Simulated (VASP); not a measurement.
**Sc (an interface model): relaxation of cell and atoms with PBE**

Crystal: Sc (an interface model).

```xyz
12
Lattice="3.3185 0.0000 0.0000 -1.6593 2.8739 0.0000 0.0000 0.0000 30.9931" Properties=species:S:1:pos:R:3 pbc="T T T"
Sc    0.0000    0.0000    0.0000
Sc    0.0000    1.9159    2.5828
Sc    0.0000    0.0000    5.1655
Sc    0.0000    1.9159    7.7483
Sc    1.6593    0.9580   10.3310
Sc    0.0000    0.0000   12.9138
Sc    1.6593    0.9580   15.4965
Sc    0.0000    0.0000   18.0793
Sc    0.0000    1.9159   20.6621
Sc    1.6593    0.9580   23.2448
Sc    0.0000    1.9159   25.8276
Sc    1.6593    0.9580   28.4103
```

The cell was built by a generator and needn't be a form met in nature.

```json
{"Program": "VASP 6.6.1", "Task": "relaxation of cell and atoms", "Functional": "PBE", "Potentials or basis": "VASP PAW PBE potentials, release 64 (Sc_sv)", "Cutoff": "520 eV", "k mesh": "16 × 16 × 3", "Occupations": "methfessel-paxton, width 0.1 eV", "Spin": "no spin polarisation", "Dipole correction": "no", "Further INCAR settings": "ALGO = Normal; EDIFF = 1e-07; IBRION = 2; EDIFFG = -0.01; NSW = 90; ISIF = 3"}
```

| Quantity | Value |
| --- | --- |
| Relaxed volume | 24.85 Å³/atom |
| Relaxed cell | a = 3.319 Å, b = 3.319 Å, c = 31.273 Å, α = 90.00°, β = 90.00°, γ = 120.00° |
| Space group after relaxing (to 0.05 Å) | R-3m (No. 166) |
| Energy gained by relaxing | 1.7 meV/atom |
| Ionic steps | 6 |
| Pressure after relaxing | -0.5 GPa |
| Largest force after relaxing | 0.009 eV/Å |
| Band gap on the k mesh | none (metal or under the smearing width) |

Forces on the atoms (eV/Å):
```
Sc   0.000  0.000  0.009
Sc   0.000  0.000 -0.006
Sc   0.000  0.000  0.006
Sc   0.000  0.000 -0.009
Sc   0.000  0.000  0.009
Sc   0.000  0.000 -0.006
Sc   0.000  0.000  0.006
Sc   0.000  0.000 -0.009
Sc   0.000  0.000  0.009
Sc   0.000  0.000 -0.006
Sc   0.000  0.000  0.006
Sc   0.000  0.000 -0.009
```

Stress tensor (GPa, compression positive):
```
-0.75  0.00  0.00
 0.00 -0.75  0.00
 0.00  0.00  0.05
```

Step by step:
```csv
step,energy change (eV),largest force (eV/Å),pressure (GPa),volume (Å³)
1,0.0000,0.1069,-0.04,295.59
2,-0.0122,0.0799,-0.40,297.64
3,-0.0149,0.0617,-0.64,299.07
4,-0.0177,0.0428,-0.60,298.82
5,-0.0203,0.0143,-0.51,298.34
6,-0.0203,0.0092,-0.49,298.25
```

Final structure:
```xyz
12
Lattice="3.3185 0.0000 0.0000 -1.6593 2.8739 0.0000 0.0000 0.0000 31.2725" Properties=species:S:1:pos:R:3 pbc="T T T"
Sc    3.3185    0.0000    0.0197
Sc    0.0000    1.9159    2.6289
Sc    0.0000    0.0000    5.1892
Sc    0.0000    1.9159    7.7985
Sc    1.6593    0.9580   10.4438
Sc    0.0000    0.0000   13.0531
Sc    1.6593    0.9580   15.6134
Sc    1.6593    2.8739   18.2226
Sc    0.0000    1.9159   20.8680
Sc    1.6593    0.9580   23.4773
Sc    0.0000    1.9159   26.0376
Sc    1.6593    0.9580   28.6468
```

Levels at points of the mesh, in eV from the Fermi level:
| k point | band 63 | band 64 | band 65 | band 66 | band 67 | band 68 | band 69 | band 70 |
| --- | --- | --- | --- | --- | --- | --- | --- | --- |
| (0.00, 0.00, 0.00) | 0.48 | 0.61 | 0.61 | 0.89 | 0.92 | 1.30 | 1.30 | 1.42 |
| (0.50, 0.00, 0.00) | -0.50 | -0.41 | -0.41 | -0.29 | -0.18 | -0.18 | -0.07 | 0.05 |

It took 31 min on 4 MPI ranks on Intel(R) Xeon(R) 6975P-C (Granite Rapids), on a shared host, peak memory 1.3 GiB a rank.
